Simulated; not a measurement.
## A series in volume scale on SbAs

All results are calculated. Periodic Kohn-Sham DFT of a crystal at fixed atoms, scaled to volume_scale times the given cell; pressure positive in compression, energy less spherical unpolarised free atoms, largest_vzz the field gradient of largest size among the nuclei.

The cell before it is scaled or strained (space group F-43m, No. 216):
```
CELL_PARAMETERS angstrom
0.00000 3.27500 3.27500
3.27500 0.00000 3.27500
3.27500 3.27500 0.00000
ATOMIC_POSITIONS crystal
As 0.00000 0.00000 0.00000
Sb 0.25000 0.25000 0.25000
```

Settings of every row: method frozen-core PAW; functional PBE; relativity scalar; k mesh 9x9x9; filling fermi-dirac; smearing width 0.05 eV; wave cutoff 420 eV; paw set soft_2.

Atom start moment: 0 on all atoms.

Limits: no spin-orbit coupling on heavy atoms; the cell comes from a prototype or a list of computed structures and needn't be the stable phase.

| row | volume scale | V (Å³/atom) | pressure (GPa) |
| --- | --- | --- | --- |
| 1 | 0.95 | 33.37 | ? |
| 2 | 0.975 | 34.248 | 1.041 |
| 3 | 1 | 35.126 | 0.019 |
| 4 | 1.025 | 36.005 | -0.889 |
| 5 | 1.05 | 36.883 | -1.694 |

Question: what pressure should row 1 give?

Worked fit of pressure. Take u = (V_r/V)^(2/3) − 1 with V_r = 35.566 Å³ an atom, which is twice the finite (Eulerian) strain; such expansions in the strain, on which the Birch-Murnaghan equation of state is built, carry the rest volume and the bulk modulus. The shown rows have u = 0.02549, 0.00833, -0.00815, -0.02395. Least squares give pressure = −0.4488 + 55.114 × u + 130.64 × u² GPa; a straight line predicts inner rows, each left out in turn, worse (root mean square 0.051 against 0.00074 GPa). All shown rows lie on it to the printed digit. The pressure vanishes at u = 0.0080, or V = 35.14 Å³ an atom, and there the bulk modulus at fixed shape and fractions is B = −V dP/dV = (2/3)(1 + u) dP/du = 38.4 GPa. The withheld row has u = 0.0434, so the fit gives −0.4488 + 55.114 × (0.0434) + 130.64 × (0.0434)² = 2.189 GPa.

The calculation gave 2.189 GPa. The fit meets it to the printed digit. This row lies beyond the range of the fit.

Time and hardware: 5 timed runs behind this (inputs of 2 atoms) took 6.1 to 21 s of wall time each (median 6.5 s), on one thread (processor not recorded). The program was a development build.
